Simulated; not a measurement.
A run on an ordered 4-atom cell of MgCdTe₂ on the zincblende lattice (R3m) left the output below. The cell was relaxed beforehand with r2SCAN.

Structure:
```
Mg Cd Te
1.0
     2.30469    1.33061    7.50317
    -2.30469    1.33061    7.50317
     0.00000   -2.66122    7.50317
Mg Cd Te
1 1 2
Direct
  0.00083 0.00083 0.00083
  0.49947 0.49947 0.49947
  0.37332 0.37332 0.37332
  0.87639 0.87639 0.87639
```

Main lines of the log:
```
Pseudopotential: Mg, paw, valence charge 10, recommended cutoff 420 eV (normal)
Pseudopotential: Cd, paw, valence charge 20, recommended cutoff 420 eV (normal)
Pseudopotential: Te, paw, valence charge 16, recommended cutoff 420 eV (normal)
Functional definition: PBE
  parameter kappa = 0.804
  parameter beta = 0.06672455060314922
  exchange = pbe_x(kappa = kappa, mu = beta*pi^2/3)
  correlation = pbe_c(beta = beta)
Crystal: 4 atoms, lattice volume = 138.057 Å³
Basis set: ecut = 420 eV, 2713 PW (Γ)
Bands: 38, of which v1, the nominal top of the filled ones, is band 31 counted from 1 (30 counted from 0)
Symmetry: 6 space group operations
Space group: R3m (ITA 160)
k-points: 13 of 64 (time reversal used)
preconditioner: auto → Resta (q_TF=auto, 2.388 Å⁻¹)  ε∞=3.4  [insulator: Δε(μ)=1.289 eV  ℏωp=16.1 eV]
SCF 1 converged in 7 iterations: F = -24140.802450 eV  dr2 = 2.75e-8
Free energy (F): -24140.802450 eV
Fermi energy:    5.752246 eV
--- Per-component energies (eV) ---
  E_band       = -1480.973375
  E_kinetic    = 941.520680
  E_local      = -9052.670345
  E_nonlocal   = -490.772673
  E_hartree    = 4459.318380
  E_xc         = -453.994342
  E_vxc        = -466.913391
  E_paw        = -13701.869992
  E_vpaw       = -1330.773615
  E_ewald      = -5842.333821
--- G₀W₀: contour deformation, 7 samples at zero and on the imaginary axis and 1 off it, 64 q-points, 412 empty bands' worth ---
    ik  band        ε_KS         Σx   Σc(E_QP)       V_xc       Z   E_QP_lin       E_QP  E_QP is
     0    30      5.7522   -16.9994     1.3949   -14.9163  0.7556     5.0502     5.0640  root
     0    31      5.7522   -16.9994     1.3949   -14.9163  0.7556     5.0502     5.0640  root
     0    32      7.0598    -8.7819    -3.5467   -12.4912  0.7834     7.2229     7.2225  root
     0    33      8.3404    -6.6237    -3.6762   -10.4799  0.7798     8.5211     8.5204  root
     3    30      5.3657   -16.2134     1.3852   -14.0954  0.7543     4.6167     4.6329  root
     3    31      5.3887   -16.4780     1.4778   -14.2691  0.7528     4.6411     4.6577  root
     3    32      8.2228    -8.2043    -3.6853   -12.0730  0.7763     8.4070     8.4063  root
     3    33      9.1359    -5.6695    -3.6901    -9.4707  0.7768     9.2474     9.2471  root
     6    30      5.1029   -15.9875     1.4755   -13.7580  0.7513     4.3309     4.3489  root
     6    31      5.1143   -16.2016     1.5721   -13.8649  0.7499     4.3308     4.3498  root
     6    32      7.9481    -7.7508    -3.5933   -11.5019  0.7791     8.1064     8.1059  root
     6    33      8.4557    -4.9814    -3.4430    -8.3922  0.7858     8.4235     8.4235  root
     7    30      5.6807   -16.9522     1.4193   -14.8471  0.7546     4.9812     4.9950  root
     7    31      5.6807   -16.9522     1.4193   -14.8471  0.7546     4.9812     4.9950  root
     7    32      7.6838    -9.1765    -3.5920   -12.9272  0.7763     7.8430     7.8425  root
     7    33      8.5175    -6.6084    -3.6834   -10.4776  0.7783     8.7041     8.7033  root
    10    30      4.6947   -15.5154     1.5761   -13.1820  0.7461     3.9175     3.9374  root
    10    31      5.3634   -16.4901     1.4910   -14.2672  0.7523     4.6148     4.6315  root
    10    32      8.6182    -8.5198    -3.8121   -12.5413  0.7702     8.8286     8.8276  root
    10    33      9.2091    -5.4204    -3.6921    -9.1994  0.7766     9.2961     9.2959  root
    12    30      5.5995   -16.9400     1.4517   -14.8098  0.7532     4.9074     4.9210  root
    12    31      5.5995   -16.9400     1.4517   -14.8098  0.7532     4.9074     4.9210  root
    12    32      7.9870    -8.7004    -3.7831   -12.6766  0.7743     8.1809     8.1801  root
    12    33      8.7116    -6.3825    -3.7491   -10.3331  0.7763     8.9141     8.9132  root
```

The points are ik 0 = (0, 0, 0) (Γ), ik 3 = (0, 1/4, 1/4), ik 6 = (0, -1/2, -1/2) (F), ik 7 = (1/4, 1/4, 1/4), ik 10 = (1/4, -1/2, -1/2), ik 12 = (-1/2, -1/2, -1/2) (T); band 31 is the last filled one.

Q: Which of these blocks stood in the input: relax, gw, phonons, dielectric, magnetization (spin_orbit)?

A: gw. The quasiparticle table needs the gw block.

Q: Which k mesh was typed?

A: 4×4×4, Γ-centred.

Q: How were the bands filled?

A: Fixed occupations.

Run as `dft run input.yaml --threads 2 --pin off --max-ram 2211MiB --backend cpu --events-out ev --progress --plain --runs-dir out`.

Q: What wall time did it need on 2 threads of Arm Neoverse V1, on a shared host, and how much host memory at the peak?

A: About 18 min, with a peak of 1.6 GiB.

No spin polarisation. The prototype was imposed, so other structures may be more stable.
